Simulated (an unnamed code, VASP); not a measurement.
**Two plane-wave programs on MoS2**

The input INCAR:

```
PREC = Accurate ; ENCUT = 520
EDIFF = 1E-6 ; ISMEAR = 0
SIGMA = 0.04 ; LREAL = F
LASPH = T ; NELM = 100
ALGO = Fast ; ISIF = 2
LWAVE = F ; LCHARG = F
LDIPOL = T ; IDIPOL = 3
DIPOL = 0.5 0.5 0.359 ; GGA = PS
IVDW = 13 ; NBANDS = 20
```

KPOINTS

```
regular mesh
0
Gamma
  12 12 1
```

File POSCAR:

```
MoS2
1.0
    3.1809039431      0.0000000000      0.0000000000
   -1.5904519716      2.7547436217      0.0000000000
    0.0000000000      0.0000000000     25.9000000000
S Mo
2 1
Direct
    0.6666666667      0.3333333333      0.2989891981
    0.6666666667      0.3333333333      0.4180144474
    0.3333333333      0.6666666667      0.3585259733
```

Input for the unnamed code:

```yaml
crystal:
  lattice:
    - [3.1809039431, 0.0, 0.0]
    - [-1.5904519716, 2.7547436217, 0.0]
    - [0.0, 0.0, 25.9]
  atoms:
    - { symbol: S, position: [0.6666666667, 0.3333333333, 0.2989891981] }
    - { symbol: Mo, position: [0.3333333333, 0.6666666667, 0.3585259733] }
    - { symbol: S, position: [0.6666666667, 0.3333333333, 0.4180144474] }
basis:
  ecutwfc: 420
kpoints:
  mp_grid: { grid: [12, 12, 1] }
hamiltonian:
  xc: pbesol
  dispersion: d4
  pseudopotentials: { kind: paw, paw: { folder: soft_1 } }
scf:
  occupations: { method: gaussian, width: 0.04 }
  n_extra_bands: 7
  max_iter: 160
output:
  forces: true
  eigenvalues: true
  write_density: true
  write_potential: true
  elf: true
  volumetric_format: npy
efield:
  axis: 3
  dipole_correction: true
```

Alike in both runs: task single point; functional PBEsol; dispersion D4; k mesh 12 × 12 × 1; occupations gaussian, width 0.04 eV; no spin polarisation.

|  | VASP | unnamed code |
| --- | --- | --- |
| version | VASP 6.6.1 | unnamed code |
| potentials or method | VASP PAW PBE potentials, release 64 (S, Mo_sv) | scalar-relativistic, plane waves, PAW |
| plane-wave cutoff (eV) | 520 | 420 |
| valence electrons in the cell | 26 | 26 |

```csv
,VASP,unnamed code,unnamed code less VASP
gap on the k mesh at the Fermi level (eV),1.55,1.53,-0.012
least direct gap on the mesh (eV),1.66,1.65,-0.005
rms of the force components (eV/Å),0.011,0.012,+0.0007
```

With one functional, cell and mesh, what is left measures potentials, basis and numerics. The unnamed code warned: «pseudo_functional_mismatch».

Caveats: the PAW data sets were made with another functional, which shifts forces and pressure a little (VASP).

How long it took:

- unnamed code: 6.4 s of wall time on 2 threads of an Intel Xeon Platinum 8259CL (Skylake/Cascade Lake), started by `dft run input.yaml --threads 2 --pin off --max-ram 5120MiB --backend cpu --events-out ev --progress --plain --runs-dir out`.

Each time is that of a single run on a shared host, so it is rough. A run may also have computed things that aren't shown. The unnamed code was a development build.
